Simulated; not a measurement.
**TiSb (zincblende structure)**

Computed with an electronic-structure code (plane waves, PAW, 420 eV cutoff): PBE, scalar-relativistic, no spin polarisation, 10×10×10 k-mesh, Gaussian smearing of 0.05 eV; PAW files: the program's generated set soft_2.

```xyz
2
Lattice="0.0000 3.1300 3.1300 3.1300 0.0000 3.1300 3.1300 3.1300 0.0000" Properties=species:S:1:pos:R:3 pbc="T T T"
Ti    0.0000    0.0000    0.0000
Sb    1.5650    1.5650    1.5650
```

This is a trial structure; measured cells of the compound in the Crystallography Open Database are in space group P63/mmc.

The cell has space group F-43m (read at 0.01 Å). In it the stress is 0.00, 0.00, 0.00, 0.00, 0.00, 0.00 GPa and the largest force component 0.000 eV/Å. Each change below starts from this cell, without further relaxation. Stress is in GPa, positive in compression, in the order xx, yy, zz, yz, xz, xy; energies are counted from the cell above and are free energies with the smearing's entropy, which match forces and stress in a metal.

Question: One atom was moved along a Cartesian axis, and these forces appeared. Which atom, and about how far?
```tsv
atom	Fx (eV/Å)	Fy	Fz
Ti1	-0.816	0.000	0.000
Sb2	0.816	0.000	0.000
```

Answer: Atom 1 (Ti) is moved by 0.12 Å along x; the energy changes by 49.1 meV per cell. Moving the other atom the opposite way is the same thing.

Question: What happens when atom 2 (Sb) is moved by 0.02 Å along x?

Answer: The energy changes by 1.4 meV per cell, and the force on it along the shift is -0.136 eV/Å (−F/u = 6.82 eV/Å²). Stress: 0.00, 0.01, 0.01, -0.55, 0.00, 0.00.
```tsv
atom	Fx (eV/Å)	Fy	Fz
Ti1	0.136	0.000	0.000
Sb2	-0.136	0.000	0.000
```
In a harmonic crystal the energy would rise by −½F·u = ½ × 6.82 × 0.02² eV = 1.4 meV, which matches.

Question: What stress follows from an engineering strain of 3 % in xy, atoms carried along?

Answer: 0.05, 0.05, 0.08, 0.00, 0.00, -1.19 GPa; the energy changes by 6.9 meV per cell.
```
atom  Fx (eV/Å)     Fy      Fz
 Ti1      0.000  0.000   0.316
 Sb2      0.000  0.000  -0.316
```
The change of the stress over the strain gives a clamped-atom stiffness of about 40 GPa for this component.
In a harmonic crystal the energy would rise by V(½Cε² − σ₀ε), with σ₀ the stress of the unstrained cell, = 6.9 meV, which matches.

Question: A single strain component, atoms carried along, gave the stress -0.49, -0.59, -0.49, 0.00, 0.00, 0.00. Which component, and about how large?

Answer: An engineering strain of 1 % in yy; the energy changes by 1.1 meV per cell.

Question: All atoms and the cell are disturbed at random:
```
CELL_PARAMETERS angstrom
-0.03971 3.08122 3.15629
3.12116 -0.04922 3.16580
3.09908 3.06866 -0.02714
ATOMIC_POSITIONS crystal
Ti 0.01178 0.00288 0.98880
Sb 0.23822 0.24712 0.26120
```
Give the energy change, the stress and the forces.

Answer: 56.1 meV per cell; stress 0.23, 0.36, -0.13, -0.91, 0.15, 3.25 GPa.
```
atom  Fx (eV/Å)     Fy      Fz
 Ti1      0.209  0.000  -0.842
 Sb2     -0.209  0.000   0.842
```

Question: All atoms and the cell are disturbed at random:
```
CELL_PARAMETERS angstrom
0.00421 3.12566 3.06660
3.15466 -0.02846 3.09928
3.13848 3.14215 -0.01228
ATOMIC_POSITIONS crystal
Ti 0.00048 0.00262 0.98361
Sb 0.24952 0.24738 0.26639
```
Give the energy change, the stress and the forces.

Answer: 62.8 meV per cell; stress 0.44, 0.32, 0.80, -1.98, -3.11, 1.01 GPa.
```tsv
atom	Fx (eV/Å)	Fy	Fz
Ti1	0.504	0.803	-0.323
Sb2	-0.504	-0.803	0.323
```

Spin–orbit coupling, which matters for such heavy elements, is left out. The cell is a metal with an odd number of electrons, and spin polarisation wasn't tried.

Timing: 7 timed runs behind this (PBE single point; inputs of 2 atoms) needed 4.4 to 21 s of wall time each (median 11 s), on 2 threads of Arm Neoverse V2. Launch command: `dft run input.yaml --threads 2 --pin off --max-ram 2662MiB --backend cpu --events-out ev --progress --plain --runs-dir out`. The hosts were shared with other jobs. The program was a development build.
